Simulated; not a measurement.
## Structure search: one SnGe2N2 candidate

Computed with DFT PBE, scalar-relativistic, plane waves, PAW. Cutoff 420 eV, Gaussian smearing, Γ-centred meshes. Cell and atoms relax first on a coarse mesh, the cell is then made exact in the group found at 0.06 to 0.08 Å, and last on a converged mesh; the steps can't lower the symmetry of their start. No spin polarisation.

The cell of SnGe2N2 is invented: species swapped into a database cell of CoH2O2 (P-1, No. 2), with Sn on the Co sites, Ge on the H sites and N on the O sites. The dimensions are guesses.

```cif
data_structure
_symmetry_space_group_name_H-M 'P-1'
_symmetry_Int_Tables_number 2
_cell_length_a 4.0090
_cell_length_b 4.0229
_cell_length_c 6.5430
_cell_angle_alpha 74.067
_cell_angle_beta 72.801
_cell_angle_gamma 60.272
_cell_volume 86.49
loop_
_atom_site_label
_atom_site_type_symbol
_atom_site_symmetry_multiplicity
_atom_site_Wyckoff_symbol
_atom_site_fract_x
_atom_site_fract_y
_atom_site_fract_z
_atom_site_occupancy
Sn1 Sn 1 d 0.50000 0.00000 0.00000 1
Ge1 Ge 2 i 0.70100 0.19774 0.41039 1
N1 N 2 i 0.76531 0.26406 0.21277 1
```

Formation energies are uncorrected and refer to the elements' standard structures at the same level (N₂ as a molecule). The references include grey tin.

Problem. What does it relax into?

Solution. The symmetry goes from P-1 (No. 2) to R-3m (No. 166). The volume per atom shrinks by 7.4 %, from 17.3 to 16.0 Å³. The shortest distance goes from 1.22 Å (Ge–N) to 1.90 Å (Ge–N). The end is written in a standard setting, so origin, axes and order of atoms can differ from the start's. Conventional cell: a = 3.655 Å, c = 20.759 Å. Sn has 6 N at 2.34 Å; around Ge lie 1 N at 1.90 Å and 3 Ge at 2.37 Å; around N lie 1 Ge at 1.90 Å and 3 Sn at 2.34 Å.

Space group R-3m:H (No. 166). a = 3.655 Å, b = 3.655 Å, c = 20.759 Å, α = 90.00°, β = 90.00°, γ = 120.00°
```
atom  site  symmetry       x       y       z
  Sn    3b       -3m  0.6667  0.3333  0.8333
  Ge    6c        3m  0.3333  0.6667  0.9739
   N    6c        3m  0.3333  0.6667  0.8825
```

Problem. How does it come out in energy, and is it a metal?

Solution. The formation energy is +0.38 eV/atom. The gap on the 12×12×12 mesh of the 5-atom cell is 0 eV (a metal).

A positive value: parting into the elements would lower its energy.

The last run used Gaussian smearing of 0.10 eV. A structure relaxed within its symmetry needn't be a true minimum. Another cell of the same search, in P-6m2, lies 130 meV/atom lower, so this cell isn't the stable form at this level.

Timing: 3 of the runs behind this (PBE cell relaxation; inputs of 5 atoms) took 46 s to 2.9 min of wall time each, on one thread of Arm Neoverse V1. Launch command: `dft run input.yaml --threads 1 --pin off --max-ram 2560MiB --backend cpu --events-out ev --progress --plain --runs-dir out`. The hosts were shared, so the times are rough. The program was a development build.
